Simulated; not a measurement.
**fluorite-structured ThS2**

Level of theory: DFT, r²SCAN, scalar-relativistic, no spin polarisation; plane waves to 500 eV with PAW datasets, 6×6×6 k-mesh, Gaussian smearing of 0.05 eV; PAW files: the program's generated set soft_2.

```
CELL_PARAMETERS angstrom
0.00000 3.33843 3.33843
3.33843 0.00000 3.33843
3.33843 3.33843 0.00000
ATOMIC_POSITIONS crystal
Th 0.00000 0.00000 0.00000
S 0.25000 0.25000 0.25000
S 0.75000 0.75000 0.75000
```

This is a trial structure; measured cells of the compound in the Crystallography Open Database are in space group Pnma.

The cell is relaxed to zero pressure at this level.

The cell has space group Fm-3m (read at 0.01 Å). In it the stress is 0.12, 0.12, 0.12, 0.00, 0.00, 0.00 GPa and the largest force component 0.000 eV/Å. Each change below starts from this cell, without further relaxation. Stress is in GPa, positive in compression, in the order xx, yy, zz, yz, xz, xy; energies are counted from the cell above.

**Question.** What happens when atom 3 (S) is moved by 0.12 Å along y?

**Answer.** The energy changes by 42.7 meV per cell, and the force on it along the shift is -0.713 eV/Å (−F/u = 5.94 eV/Å²). Stress: 0.34, 0.47, 0.34, 0.00, 1.65, 0.00. The gap on the mesh goes from 2.98 eV to 2.95 eV.
```
atom  Fx (eV/Å)      Fy     Fz
 Th1      0.000   0.394  0.000
  S2      0.000   0.319  0.000
  S3      0.000  -0.713  0.000
```
In a harmonic crystal the energy would rise by −½F·u = ½ × 5.94 × 0.12² eV = 42.8 meV, which matches.

**Question.** What stress follows from an engineering strain of -1 % in yy, atoms carried along?

**Answer.** 0.64, 1.99, 0.64, 0.00, 0.00, 0.00 GPa; the energy changes by 4.9 meV per cell. The gap on the mesh goes from 2.98 eV to 2.89 eV.
The change of the stress over the strain gives a clamped-atom stiffness of about 186 GPa for this component, a secant value that lies under the elastic constant in tension and over it in compression, by several per cent for each per cent of strain.
In a harmonic crystal the energy would rise by V(½Cε² − σ₀ε), with σ₀ the stress of the unstrained cell, = 4.9 meV, which matches.

**Question.** All atoms and the cell are disturbed at random:
```xyz
3
Lattice="0.0503 3.3848 3.3502 3.3778 0.0200 3.3805 3.3683 3.4057 0.0294" Properties=species:S:1:pos:R:3 pbc="T T T"
Th   -0.0736    0.0093    0.0133
S     1.7845    1.7754    1.6347
S     5.0856    5.0258    5.1120
```
Give the energy change, the stress and the forces.

**Answer.** 155.6 meV per cell; stress -0.43, -1.40, -0.36, -1.23, -2.56, 0.91 GPa. The gap on the mesh goes from 2.98 eV to 2.88 eV.
```tsv
atom	Fx (eV/Å)	Fy	Fz
Th1	0.709	0.040	-0.347
S2	-0.802	-0.793	0.565
S3	0.093	0.753	-0.217
```

Kohn–Sham gaps of semilocal functionals lie under measured ones, often by a third or more. Scalar-relativistic only: spin–orbit splittings of the heavy atoms' levels are missing.

Timing: 4 timed runs behind this (r2SCAN single point; inputs of 3 atoms) needed 11 to 25 s of wall time each, on 4 threads (processor not recorded). The program was a development build.
